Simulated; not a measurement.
# NaFeAs (P4/nmm): equation of state, part 2 of 4

How stiff is NaFeAs (P4/nmm)? Energies and pressures are computed at volumes on both sides of the relaxed cell and fitted.

DFT PBE, scalar-relativistic, plane waves, PAW. Spin polarisation is switched off on purpose; where the compound carries moments, volume, stiffness and gap are then not the real material's.

**3. Scaling the volume by 1.020**

input.yaml

```yaml
crystal:
  lattice:
    - [3.9435644157, 0.0, 0.0]
    - [0.0, 3.9435644157, 0.0]
    - [0.0, 0.0, 6.9603026328]
  atoms:
    - { symbol: Na, position: [0.0, 0.5, 0.3470389388] }
    - { symbol: Na, position: [0.5, 0.0, 0.6529610612] }
    - { symbol: Fe, position: [0.0, 0.0, 0.0] }
    - { symbol: Fe, position: [0.5, 0.5, 0.0] }
    - { symbol: As, position: [0.5, 0.0, 0.1856330194] }
    - { symbol: As, position: [0.0, 0.5, 0.8143669806] }
basis:
  ecutwfc: 420
  ecutrho_ratio: 4
kpoints:
  mp_grid: { grid: [10, 10, 6] }
hamiltonian:
  xc: pbe
scf:
  occupations: { method: gaussian, width: 0.05 }
output:
  forces: true
  stress: true
  eigenvalues: true
relax:
  f_tol: 0.01
  max_steps: 40
  cell: { stress_tol: 0.1, fix: [volume] }
```

Started as:

```bash
> dft run input.yaml --threads 1 --pin off --max-ram 2560MiB --backend cpu --events-out ev --progress --plain --runs-dir out
```

The log of the run:

```text
Warning: RAYON_NUM_THREADS=1 ignored (pool sized by the plan → 1); use --threads N
Engine: dft, x86_64-unknown-linux-gnu
Pseudopotentials: kind: paw
Pseudopotential: Na, paw, valence charge 9, recommended cutoff 420 eV (normal), Na.paw
Pseudopotential: Fe, paw, valence charge 16, recommended cutoff 420 eV (normal), Fe.paw
Pseudopotential: As, paw, valence charge 15, recommended cutoff 420 eV (normal), As.paw
Functional definition: PBE
  parameter kappa = 0.804
  parameter beta = 0.06672455060314922
  exchange = pbe_x(kappa = kappa, mu = beta*pi^2/3)
  correlation = pbe_c(beta = beta)
Crystal: 6 atoms, lattice volume = 108.245 Å³
Basis set: ecut = 420 eV, 2127 PW (Γ), exchange–correlation on 54×54×96 points (8 copies of the dense FFT grid, shifted against one another)
Bands: 48, of which v1, the nominal top of the filled ones, is band 40 counted from 1 (39 counted from 0)
Symmetry: 16 space group operations
Space group: P4/nmm (ITA 129), of the structure as read, at distance tolerance 4.8e-5 Å
k-points: 84 of 600
Non-local potential: Na, projectors of the file, l = 0: 3, l = 1: 2, l = 2: 1
Non-local potential: Fe, projectors of the file, l = 0: 3, l = 1: 2, l = 2: 3, l = 3: 1
Non-local potential: As, projectors of the file, l = 0: 2, l = 1: 2, l = 2: 3, l = 3: 1
PAW form: soft (Blöchl's): semilocal exchange-correlation on the pseudo side does not see the compensation charge
PAW one-centre angular grid: Na, 110 points (default); XC on 64 Gauss nodes
PAW one-centre angular grid: Fe, 590 points (default); XC on 64 Gauss nodes
PAW one-centre angular grid: As, 590 points (default); XC on 64 Gauss nodes
Initial density: superposition of atomic densities (neutral atoms: chi_scale 0, normalization atom), corrected by the library's trained network
Initial wavefunctions: pseudopotential atomic-orbital guess
Functional: x = pbe(κ = 0.804, μ = 0.2195149727645171), c = pbe(β = 0.06672455060314922)
SCF iter   1: F=—  HF=-21647.742032 eV  |F-HF|=—  |Δ(HF+E_count)|=         —  Δρ=3.80e-3  dr2=4.74e-3  ethr=1.77e-3  ⟨swp⟩=6.1  Hψ=14005  notcnv=0
preconditioner: auto → LDOS  [metal: Δε(μ)=0.008 eV  Ē_g=6.275 eV  σ=0.050 eV  W_gap=0.09  n_scr=36 (ndim 8)  ℏωp=18.9 eV  f_vac=0.124  D(μ)=3.94/eV (n_scr^D=36)  β→1.0]
SCF iter   2: F=—  HF=-21647.743976 eV  |F-HF|=—  |Δ(HF+E_count)|=   1.94e-3  Δρ=3.83e-3  dr2=5.51e-3  ethr=5.93e-6  ⟨swp⟩=2.0  Hψ=8462  notcnv=0  defer=166
SCF iter   3: F=—  HF=-21647.742432 eV  |F-HF|=—  |Δ(HF+E_count)|=   1.54e-3  Δρ=1.76e-3  dr2=2.09e-3  ethr=5.93e-6  ⟨swp⟩=2.0  Hψ=7373  notcnv=0  defer=166
SCF iter   4: F=—  HF=-21647.742163 eV  |F-HF|=—  |Δ(HF+E_count)|=   2.69e-4  Δρ=4.85e-4  dr2=8.13e-5  ethr=2.61e-6  ⟨swp⟩=2.0  Hψ=4222  notcnv=0  defer=166
SCF iter   5: F=—  HF=-21647.742184 eV  |F-HF|=—  |Δ(HF+E_count)|=   2.10e-5  Δρ=6.86e-5  dr2=3.50e-6  ethr=1.02e-7  ⟨swp⟩=2.0  Hψ=4649  notcnv=0  defer=166
SCF iter   6: F=—  HF=-21647.742183 eV  |F-HF|=—  |Δ(HF+E_count)|=   8.10e-8  Δρ=1.43e-5  dr2=1.84e-7  ethr=4.37e-9  ⟨swp⟩=2.0  Hψ=4965  notcnv=0  defer=166
SCF iter   7: F=-21647.742183 eV  HF=-21647.742183 eV  |F-HF|=1.51e-9  |Δ(HF+E_count)|=   1.66e-8  Δρ=2.37e-6  dr2=2.72e-9  ethr=1.25e-10  ⟨swp⟩=7.7  Hψ=16686  notcnv=0
SCF 1 converged in 7 iterations: F = -21647.742183 eV  dr2 = 2.72e-9
relax step   1: F+E_penalty+E_count = -21647.74218348 eV  Δ(F+E_penalty+E_count) = +0.000e0 eV  max|allowed force component| = 2.043e-1 eV/Å  Δτ_max = 0.0000 Å  P = -1.636 GPa  Ω = 108.245 Å³  fix = [volume]  reactions: volume -1.636 GPa  (7 SCF iters, dr2 threshold 1.00e-7 eV, accepted)
Initial density: handed on by an earlier stage of this run
Initial wavefunctions: those handed on with the density
iter 1 solved again at ethr=3.15e-6 eV; its pass at ethr=3.10e-3 eV (dr2=2.52e-3 eV) is discarded
SCF iter   1: F=—  HF=-21647.747279 eV  |F-HF|=—  |Δ(HF+E_count)|=         —  Δρ=1.47e-3  dr2=2.44e-3  ethr=3.15e-6  ⟨swp⟩=2.0  Hψ=16659  notcnv=0
preconditioner: auto → LDOS  [metal: Δε(μ)=0.006 eV  Ē_g=6.294 eV  σ=0.050 eV  W_gap=0.07  n_scr=36 (ndim 8)  ℏωp=18.9 eV  f_vac=0.130  D(μ)=4.10/eV (n_scr^D=36)  β→1.0]
SCF iter   2: F=—  HF=-21647.747155 eV  |F-HF|=—  |Δ(HF+E_count)|=   1.25e-4  Δρ=1.33e-3  dr2=2.05e-3  ethr=3.06e-6  ⟨swp⟩=2.0  Hψ=5719  notcnv=0
SCF iter   3: F=—  HF=-21647.746931 eV  |F-HF|=—  |Δ(HF+E_count)|=   2.24e-4  Δρ=5.13e-4  dr2=1.68e-4  ethr=2.56e-6  ⟨swp⟩=2.0  Hψ=4375  notcnv=0
SCF iter   4: F=—  HF=-21647.746965 eV  |F-HF|=—  |Δ(HF+E_count)|=   3.38e-5  Δρ=4.73e-5  dr2=1.84e-6  ethr=2.10e-7  ⟨swp⟩=2.0  Hψ=4706  notcnv=0
SCF iter   5: F=—  HF=-21647.746965 eV  |F-HF|=—  |Δ(HF+E_count)|=   2.46e-7  Δρ=4.64e-5  dr2=1.75e-6  ethr=7.50e-10  ⟨swp⟩=6.0  Hψ=16926  notcnv=0
SCF iter   6: F=-21647.746965 eV  HF=-21647.746965 eV  |F-HF|=9.75e-8  |Δ(HF+E_count)|=   1.83e-7  Δρ=1.34e-5  dr2=1.20e-7  ethr=7.50e-10  ⟨swp⟩=3.0  Hψ=14779  notcnv=0
SCF 2 converged in 6 iterations: F = -21647.746965 eV  dr2 = 1.20e-7
relax step   2: F+E_penalty+E_count = -21647.74696467 eV  Δ(F+E_penalty+E_count) = -4.781e-3 eV  max|allowed force component| = 8.564e-2 eV/Å  Δτ_max = 0.0128 Å  P = -1.150 GPa  Ω = 108.245 Å³  energy of the carried Pulay correction = -1.175e-17 eV  fix = [volume]  reactions: volume -1.150 GPa  (6 SCF iters, dr2 threshold 6.00e-7 eV, accepted)
Basis set: ecut = 420 eV, 2143 PW (Γ), exchange–correlation on 54×54×96 points (8 copies of the dense FFT grid, shifted against one another)
iter 1 solved again at ethr=5.22e-7 eV; its pass at ethr=3.10e-3 eV (dr2=4.18e-4 eV) is discarded
SCF iter   1: F=—  HF=-21647.748100 eV  |F-HF|=—  |Δ(HF+E_count)|=         —  Δρ=8.00e-4  dr2=4.18e-4  ethr=5.22e-7  ⟨swp⟩=2.1  Hψ=16857  notcnv=0
preconditioner: auto → LDOS  [metal: Δε(μ)=0.005 eV  Ē_g=6.306 eV  σ=0.050 eV  W_gap=0.05  n_scr=36 (ndim 8)  ℏωp=18.9 eV  f_vac=0.133  D(μ)=4.06/eV (n_scr^D=36)  β→1.0]
SCF iter   2: F=—  HF=-21647.748116 eV  |F-HF|=—  |Δ(HF+E_count)|=   1.58e-5  Δρ=4.39e-4  dr2=2.03e-4  ethr=5.22e-7  ⟨swp⟩=2.0  Hψ=6347  notcnv=0
SCF iter   3: F=—  HF=-21647.748090 eV  |F-HF|=—  |Δ(HF+E_count)|=   2.54e-5  Δρ=2.91e-4  dr2=6.15e-5  ethr=2.54e-7  ⟨swp⟩=2.1  Hψ=5338  notcnv=0
SCF iter   4: F=—  HF=-21647.748083 eV  |F-HF|=—  |Δ(HF+E_count)|=   7.77e-6  Δρ=4.65e-5  dr2=1.92e-6  ethr=7.69e-8  ⟨swp⟩=2.0  Hψ=4524  notcnv=0
SCF iter   5: F=-21647.748082 eV  HF=-21647.748083 eV  |F-HF|=3.75e-7  |Δ(HF+E_count)|=   8.95e-8  Δρ=1.93e-5  dr2=3.96e-7  ethr=5.73e-10  ⟨swp⟩=5.0  Hψ=16312  notcnv=0
SCF 3 converged in 5 iterations: F = -21647.748082 eV  dr2 = 3.96e-7
relax step   3: F+E_penalty+E_count = -21647.74808226 eV  Δ(F+E_penalty+E_count) = -1.118e-3 eV  max|allowed force component| = 3.317e-3 eV/Å  Δτ_max = 0.0094 Å  P = -0.773 GPa  Ω = 108.245 Å³  energy of the carried Pulay correction = -8.811e-18 eV  fix = [volume]  reactions: volume -0.773 GPa  (5 SCF iters, dr2 threshold 4.58e-7 eV, accepted)
Initial wavefunctions: pseudopotential atomic-orbital guess (no wavefunctions were taken with the density)
iter 1 solved again at ethr=1.20e-7 eV; its pass at ethr=3.10e-3 eV (dr2=9.60e-5 eV) is discarded
SCF iter   1: F=—  HF=-21647.746757 eV  |F-HF|=—  |Δ(HF+E_count)|=         —  Δρ=2.53e-4  dr2=3.83e-6  ethr=1.20e-7  ⟨swp⟩=3.0  Hψ=22961  notcnv=0
preconditioner: auto → LDOS  [metal: Δε(μ)=0.006 eV  Ē_g=6.305 eV  σ=0.050 eV  W_gap=0.06  n_scr=36 (ndim 8)  ℏωp=18.9 eV  f_vac=0.132  D(μ)=4.06/eV (n_scr^D=36)  β→1.0]
SCF iter   2: F=—  HF=-21647.748086 eV  |F-HF|=—  |Δ(HF+E_count)|=   1.33e-3  Δρ=8.23e-5  dr2=9.64e-6  ethr=4.79e-9  ⟨swp⟩=2.0  Hψ=5722  notcnv=0
SCF iter   3: F=—  HF=-21647.748086 eV  |F-HF|=—  |Δ(HF+E_count)|=   8.29e-7  Δρ=2.53e-5  dr2=3.66e-7  ethr=4.79e-9  ⟨swp⟩=2.0  Hψ=4613  notcnv=0
SCF iter   4: F=—  HF=-21647.748086 eV  |F-HF|=—  |Δ(HF+E_count)|=   3.41e-8  Δρ=1.47e-5  dr2=1.30e-7  ethr=4.58e-10  ⟨swp⟩=2.0  Hψ=6951  notcnv=0
SCF iter   5: F=—  HF=-21647.748086 eV  |F-HF|=—  |Δ(HF+E_count)|=   1.51e-8  Δρ=4.63e-6  dr2=1.33e-8  ethr=1.63e-10  ⟨swp⟩=2.0  Hψ=4877  notcnv=0
SCF iter   6: F=—  HF=-21647.748086 eV  |F-HF|=—  |Δ(HF+E_count)|=  7.39e-10  Δρ=1.47e-6  dr2=1.71e-9  ethr=1.67e-11  ⟨swp⟩=1.7  Hψ=4110  notcnv=0
SCF iter   7: F=-21647.748086 eV  HF=-21647.748086 eV  |F-HF|=1.82e-11  |Δ(HF+E_count)|=  9.82e-11  Δρ=1.46e-7  dr2=1.44e-11  ethr=1.00e-12  ⟨swp⟩=3.0  Hψ=15686  notcnv=0
SCF 4 converged in 7 iterations: F = -21647.748086 eV  dr2 = 1.44e-11
relax step   4: F+E_penalty+E_count = -21647.74808557 eV  Δ(F+E_penalty+E_count) = -3.310e-6 eV  max|allowed force component| = 3.369e-3 eV/Å  Δτ_max = 0.0000 Å  P = -0.772 GPa  Ω = 108.245 Å³  fix = [volume]  reactions: volume -0.772 GPa  stress off target by 4.35e-2 GPa on what of the cell is left free  SCF on the basis re-selected at this cell (its energy is not comparable with the rows above)  (7 SCF iters)
basis re-selected at this cell: Δ(F+E_penalty+E_count) = -3.310e-6 eV, ΔP = +0.001 GPa vs the last step (what re-selecting the basis moved, of the pressure what is left beyond the Pulay correction that the steps carried, after the strain that the cell walked since its last selection, with what the two solves' SCF thresholds leave and, on support functions, any second-order correction that the steps lacked; it is no measure of the basis error at this ecutwfc). This SCF's stress stands 4.35e-2 GPa from its target on what of the cell is left free (relax.cell.stress_tol is 1.00e-1 GPa) and its largest allowed force component is 3.37e-3 eV/Å (relax.f_tol is 1.00e-2 eV/Å): within both
SCF converged after 7 iterations
Free energy (F): -21647.748086 eV
Harris-Foulkes:  -21647.748086 eV  (|F-HF|=1.82e-11)
Internal energy: -21647.743006 eV  (E = F + TS)
E sigma→0 (E₀):  -21647.745546 eV
Entropy (-TS):   -0.005079 eV (-0.847 meV/atom)
Fermi energy:    9.754742 eV
--- Per-component energies (eV) ---
  E_band       = -1502.604239
  E_kinetic    = 1160.739768
  E_local      = -14392.623478  (includes V_loc(G=0)·N_el)
  E_nonlocal   = -673.385506
  E_hartree    = 6593.066364
  E_xc         = -474.648547
  E_vxc        = -565.847427  (∫ρ·V_xc dr)
  E_paw        = -6931.451747  (= ΣΔE_a)
  E_vpaw       = -217.622087  (= ΣTr[D̂ρ^β])
  E_aug_tail   = 0.001685  (compensation charges beyond the density's cutoff)
  E_ewald      = -6929.441545
  E_smearing   = -0.005079  (= −TS)
  E_closure    = 0.000000  (closes the sum)
  Σ components = -21647.748086   (vs F -21647.748086, Δ=0.00e0)
--- Forces (eV/Å), atoms counted from 1 ---
  atom   1  Na    -0.00000000     0.00000000     0.00125187
  atom   2  Na     0.00000000     0.00000000    -0.00125187
  atom   3  Fe     0.00000000     0.00000000    -0.00000000
  atom   4  Fe    -0.00000000     0.00000000     0.00000000
  atom   5  As     0.00000000     0.00000000     0.00336854
  atom   6  As    -0.00000000     0.00000000    -0.00336854
  max |Σ_I F_I| component: 1.08e-19 eV/Å
--- Stress (GPa, compression-positive) ---
       -0.793721       0.000000      -0.000000
        0.000000      -0.793721      -0.000000
       -0.000000      -0.000000      -0.728461
  P = ⅓ Tr σ = -0.7720 GPa (-7.720 kbar)
--- Band table (eV; the first three rows and the last of 84) ---
  k-point 0: bands = ["-76.6504", "-76.6353", "-42.8617", "-42.8617", "-42.7830", "-42.7830", "-42.7390", "-42.7370", "-42.6149", "-42.5980", "-25.5999", "-25.5972", "-25.5931", "-25.5931", "-25.5925", "-25.5925", "-25.5870", "-25.5855", "-25.5800", "-25.5798", "-14.6771", "-14.6771", "-14.6605", "-14.6605", "-14.6576", "-14.6362", "-2.5492", "-1.1605", "4.8263", "5.7498", "6.5680", "6.5680", "7.3107", "7.3107", "7.5590", "9.0979", "9.1683", "9.7877", "9.9763", "9.9763", "10.4815", "11.2660", "11.4737", "12.6968", "12.6968", "13.8706", "14.2020", "14.9048"]
  k-point 1: bands = ["-76.6504", "-76.6353", "-42.8617", "-42.8617", "-42.7830", "-42.7830", "-42.7393", "-42.7368", "-42.6149", "-42.5980", "-25.5999", "-25.5972", "-25.5931", "-25.5931", "-25.5925", "-25.5925", "-25.5870", "-25.5855", "-25.5800", "-25.5798", "-14.6771", "-14.6771", "-14.6605", "-14.6605", "-14.6574", "-14.6364", "-2.5353", "-1.1844", "4.8965", "5.7069", "6.5641", "6.5641", "7.3176", "7.3176", "7.5590", "9.1369", "9.1744", "9.7876", "9.9800", "9.9800", "10.4815", "10.6068", "12.2276", "12.6346", "12.6346", "13.8743", "14.1614", "14.8492"]
  k-point 2: bands = ["-76.6504", "-76.6353", "-42.8617", "-42.8617", "-42.7830", "-42.7830", "-42.7397", "-42.7363", "-42.6150", "-42.5980", "-25.5999", "-25.5972", "-25.5930", "-25.5930", "-25.5925", "-25.5925", "-25.5870", "-25.5855", "-25.5801", "-25.5798", "-14.6771", "-14.6771", "-14.6605", "-14.6605", "-14.6569", "-14.6370", "-2.5062", "-1.2333", "5.0754", "5.5821", "6.5565", "6.5565", "7.3313", "7.3313", "7.5591", "9.1869", "9.2584", "9.7875", "9.9878", "9.9878", "10.0243", "10.4815", "12.5202", "12.5202", "13.0403", "13.8533", "14.0718", "14.7683"]
  k-point 83: bands = ["-76.6427", "-76.6427", "-42.8722", "-42.8722", "-42.7754", "-42.7754", "-42.7367", "-42.7367", "-42.6064", "-42.6064", "-25.5962", "-25.5962", "-25.5961", "-25.5961", "-25.5932", "-25.5932", "-25.5868", "-25.5868", "-25.5791", "-25.5791", "-14.6924", "-14.6924", "-14.6688", "-14.6688", "-14.6435", "-14.6435", "-0.9158", "-0.9158", "4.5881", "4.5881", "6.6528", "6.6528", "7.3018", "7.3018", "8.2339", "8.2339", "8.3718", "8.3718", "9.2309", "9.2309", "9.5807", "9.5807", "10.7863", "10.7863", "13.7014", "13.7014", "14.7941", "14.7941"]
--- Relaxed structure (3 steps of the walk, 3 accepted, 1 SCFs on fresh bases) ---
  F+E_penalty+E_count = -21647.74808557 eV   max|allowed force component| = 3.369e-3 eV/Å   (the final SCF, on the basis selected at the relaxed cell)
  cell:  # Å, volume = 108.2445 Å³
    - [3.9321376626617153, 7.968270988202437e-35, 0.0]
    - [7.968270988202437e-35, 3.9321376626617153, 0.0]
    - [0.0, 0.0, 7.000814551813134]
  atoms:
    - { symbol: Na, position: [3.672335196167943e-36, 0.49999999999999994, 0.34420496057679334] }
    - { symbol: Na, position: [0.49999999999999994, 1.2718043969412773e-36, 0.6557950394232065] }
    - { symbol: Fe, position: [3.3861792068561565e-36, -2.5436087938825583e-36, 4.153850695614949e-20] }
    - { symbol: Fe, position: [0.49999999999999994, 0.49999999999999994, 4.1538506956149324e-20] }
    - { symbol: As, position: [0.49999999999999994, 5.087217587765104e-37, 0.1824897599282325] }
    - { symbol: As, position: [-5.0077298129562877e-36, 0.49999999999999994, 0.8175102400717675] }
```

It took 70 s on 1 thread of Intel Xeon Platinum 8488C (Sapphire Rapids), shared host; peak memory 0.65 GiB.

The steps of the relaxation:

| step | energy from step 1 (meV/atom) | largest force component (eV/Å) | pressure (GPa) | volume (Å³/atom) |
| --- | --- | --- | --- | --- |
| 1 | 0.0 | 0.204 | -1.64 | 18.041 |
| 2 | -0.8 | 0.086 | -1.15 | 18.041 |
| 3 | -1.0 | 0.003 | -0.77 | 18.041 |
| 4 | -1.0 | 0.003 | -0.77 | 18.041 |

Step 1 is the start. Step 4 repeats the geometry before it on a plane-wave basis chosen anew for the final cell, which leaves the energy as it was. The run keeps the 16 symmetry operations that it found, so it can't reach a distortion that breaks them.

In short: volume 18.041 Å³/atom, pressure -0.77 GPa, metallic.

[end of part 2 of 4]
